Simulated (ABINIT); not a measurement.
TiO, 2 atoms in the cell. It takes space group P4/mmm (No. 123, tetragonal). Conventional cell: a = 3.009 Å, b = 3.009 Å, c = 3.680 Å, α = 90.00°, β = 90.00°, γ = 90.00°. Around Ti (site symmetry 4/mmm) lie 2 O at 1.84 Å. O (site symmetry 4/mmm) has 2 Ti at 1.84 Å as nearest neighbours. The cell was built by a generator and needn't be a form met in nature.

- Program: ABINIT 10.8.3 (patched build)
- Task: single point
- Functional: r2SCAN
- Potentials or basis: JTH PAW PBE v2.0
- Cutoff: 762 eV
- k mesh: 9 × 9 × 7
- Occupations: fermi-dirac, width 0.05 eV
- Spin: no spin polarisation
- Fine-grid cutoff: 1360.57 eV

Potentials or basis: JTH PAW PBE v2.0.

Command:

```console
$ abinit run.abi > log 2>&1
```

Hardware: 1 thread of Intel(R) Xeon(R) Platinum 8488C (Sapphire Rapids) (shared host).

Task: Estimate the wall time of this run.

Result: It took 3.4 min on 1 thread of Intel(R) Xeon(R) Platinum 8488C (Sapphire Rapids) (shared host), peak memory 0.16 GiB. Counts: scf iterations 19, mpi ranks 1, k points 60, bands 13, plane waves 1612.
